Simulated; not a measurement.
# KLuS2 (NaFeO2 type): a single-point run

Aim: a sound single-point run of KLuS2 (NaFeO2 type). The structure is shown as the input types it.

Computed with an electronic-structure code (Kohn-Sham DFT, with the functional, basis and potentials that each input names (as first typed), unless a step's input says otherwise).

2 further runs of the same task are left out: 2 that didn't finish.

## Step 1: The structure to begin with

The structure is trigonal, space group R-3m (No. 166). Conventional cell: a = 3.974 Å, b = 3.974 Å, c = 22.049 Å, α = 90.00°, β = 90.00°, γ = 120.00°. Around K (site symmetry -3m) lie 6 S at 3.19 Å. Lu (site symmetry -3m) has 6 S at 2.72 Å as nearest neighbours. S (site symmetry 3m) is surrounded by 3 Lu at 2.72 Å and 3 K at 3.19 Å.

Coordinates:

```
K Lu S
1.0
     1.98690    1.14714    7.34983
    -1.98690    1.14714    7.34983
     0.00000   -2.29427    7.34983
K Lu S
1 1 2
Direct
  0.50000 0.50000 0.50000
  0.00000 0.00000 0.00000
  0.26711 0.26711 0.26711
  0.73289 0.73289 0.73289
```

## Step 2: The run

input.yaml

```yaml
crystal:
  lattice:
    - [1.986899628607, 1.147137035412, 7.349825705903]
    - [-1.986899628607, 1.147137035412, 7.349825705903]
    - [0.0, -2.294274070875, 7.349825705895]
  atoms:
    - { symbol: K, position: [0.5, 0.5, 0.5] }
    - { symbol: Lu, position: [0.0, 0.0, 0.0] }
    - { symbol: S, position: [0.2671107166, 0.2671107166, 0.2671107166] }
    - { symbol: S, position: [0.7328892834, 0.7328892834, 0.7328892834] }
basis:
  ecutwfc: 420
  ecutrho_ratio: 4
kpoints:
  mp_grid: { grid: [10, 10, 10] }
hamiltonian:
  xc: pbe
  hubbard: { sites: [{ species: K, l: p, u_eff: 20.0 }] }
scf:
  occupations: { method: gaussian, width: 0.05 }
  max_iter: 75
output:
  forces: true
  stress: true
```

The run is started by

```console
> dft run input.yaml --threads 2 --pin off --max-ram 2662MiB --backend cpu --events-out ev --progress --plain --runs-dir out
```

What happens when this is run?

This run ends as converged. That alone doesn't make the input a sound one.

In the input, hamiltonian.hubbard.sites is [{species: K, l: p, u_eff: 20.0}]. A U of this value distorts the shell's occupations and the levels near the Fermi energy.

The test: delete hamiltonian.hubbard.sites.

One of the runs behind this, the PBE single point (4 atoms in its input), took 65 s of wall time on 2 threads of Arm Neoverse V1, with a peak memory of 0.96 GiB. The host was shared, so the time is rough. The program was a development build.
